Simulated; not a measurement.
Method: DFT PBE, scalar-relativistic, plane waves, PAW. Settings: cutoff 420 eV, Γ-centred meshes spaced at most about 0.3 Å⁻¹, and about 0.25 Å⁻¹ or finer for metals (2π included), Gaussian smearing. No spin polarisation.

All energies are static (0 K, no zero-point motion).

Two relaxed structures of Ti2AlN3:

A.

```xyz
6
Lattice="2.9606 0.0000 0.0000 -1.4803 2.5640 0.0000 0.0000 0.0000 7.3131" Properties=species:S:1:pos:R:3 pbc="T T T"
Ti    0.0000    1.7093    4.8359
Ti    1.4803    0.8547    2.4771
Al    0.0000    0.0000    0.0000
N     0.0000    0.0000    3.6565
N     0.0000    1.7093    1.1384
N     1.4803    0.8547    6.1747
```

B.

```xyz
6
Lattice="-1.4710 2.1032 4.4878 1.4710 -2.1032 4.4878 1.4710 2.1032 -4.4878" Properties=species:S:1:pos:R:3 pbc="T T T"
Ti    0.0000    0.0000    2.9907
Ti    0.0000    0.0000    5.9848
Al    0.0000    0.0000    0.0000
N     0.0000    2.1032    0.0000
N     0.0000    2.1032    3.0987
N     1.4710    0.0000    1.3891
```

**Question.** Which placement of the atoms is lower in energy, and by how much?

**Answer.** A is lower, by 48 meV/atom. The two share one framework of sites and differ in which element sits where. A has Ti and Al ordered on rock salt sites, space group P-3m1 (No. 164), 9.3 Å³/atom and no gap on its mesh; B has Ti and Al ordered on rock salt sites, space group Immm (No. 71), 9.3 Å³/atom and no gap. Counting N atoms around Al and Ti (those within 1.25 times the shortest such distance or 1.15 times the sum of covalent radii, 1.27 where that leaves under three), A and B both have Ti 6, Al 6. Both come from invented guesses. Shaken at random and relaxed again, A came back.

Cells without such a test can be saddle points.
